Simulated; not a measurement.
**Levels of theory for GeBr₂ (1T monolayer)**

All numbers come from a PAW code. Simulation only: non-magnetic, and no claim that this is the phase found in nature.

A free-standing 1T monolayer of GeBr₂, relaxed with r2SCAN. In-plane lattice: a = 4.026 Å, b = 4.026 Å, γ = 120.0°; thickness between the outer nuclei 3.21 Å. Ge is surrounded by 6 Br at 2.82 Å; Br is surrounded by 3 Ge at 2.82 Å.

Relaxed lattice by functional, symmetry kept:
```csv
functional,k mesh,a (Å),thickness (Å)
PBE,12×12×1,4.069,3.21
r2SCAN,6×6×1,4.026,3.21
PBEsol,6×6×1,3.973,3.20
LDA,6×6×1,3.912,3.20
HSE06,6×6×1,4.049,3.17
```

On this one geometry the levels give:

| level | k mesh | gap (eV) | kind | edges | least direct gap (eV) |
| --- | --- | --- | --- | --- | --- |
| LDA | 12×12×1 | 2.19 | indirect | K–Γ (0.61) → Γ | 2.73 |
| PBE | 12×12×1 | 2.33 | indirect | K–Γ (0.60) → Γ | 2.85 |
| PBE+SOC | 12×12×1 | 2.30 | indirect | K–Γ (0.61) → Γ | 2.80 |
| r2SCAN | 12×12×1 | 2.66 | indirect | K–Γ (0.61) → Γ | 3.16 |
| HSE06 | 6×6×1 | 3.13 | indirect | K–Γ (0.61) → Γ | 3.66 |
| HSE06+SOC | 6×6×1 | 3.10 | indirect | K–Γ (0.61) → Γ | 3.61 |
| PBE0 | 6×6×1 | 3.82 | indirect | K–Γ (0.61) → Γ | 4.35 |
| Hartree-Fock | 6×6×1 | 8.85 | indirect | K–Γ (0.61) → Γ | 9.39 |

PBE: smearing of 0.02 eV; the others have fixed occupations.
Wave cutoffs: 420 eV, 500 eV (r2SCAN).
Points off the special ones are mesh points or PBE's searched band edges, reused at the other levels. Set aside, since their points miss a band edge that the other levels read or their mesh is too coarse: LC-ωPBE.

The HSE06 gap is indirect, 3.13 eV (K–Γ (0.61 of the way from K) to Γ), below the direct gap of 3.66 eV at Γ–M (0.10 of the way from Γ). Spin-orbit coupling changes the PBE gap by -0.03 eV, to 2.30 eV. Spin-orbit coupling changes the HSE06 gap by -0.03 eV, to 3.10 eV.

r2SCAN covers 41 % of the step from PBE to HSE06. For gaps to 0.1 eV, spin-orbit coupling (up to 0.05 eV here) can be left out. All these functionals give a gap of the same kind, indirect.

Only the levels marked +SOC include spin-orbit coupling.

The meshes of the hybrids are coarse, so their gaps aren't converged to the digits shown.

Cost: 13 timed runs behind this (inputs of 3 atoms) took 4.7 s to 3.2 min of wall time each (median 37 s), on 2 threads of AMD EPYC 7R13 (Zen 3), plus one NVIDIA H100 GPU for 10 of the runs. Among them: LDA single point, 4.7 s on 2 threads; r2SCAN single point, 11 s on 2 threads; LDA relaxation, 13 s on one NVIDIA H100 GPU, with 2 threads; r2SCAN relaxation, 35 s on one NVIDIA H100 GPU, with 2 threads; PBE0 single point, 74 s on one NVIDIA H100 GPU, with 2 threads; HSE06 relaxation, 3.2 min on one NVIDIA H100 GPU, with 2 threads. This isn't a like-for-like benchmark. The hosts were shared, so the times are rough. The program was a development build.
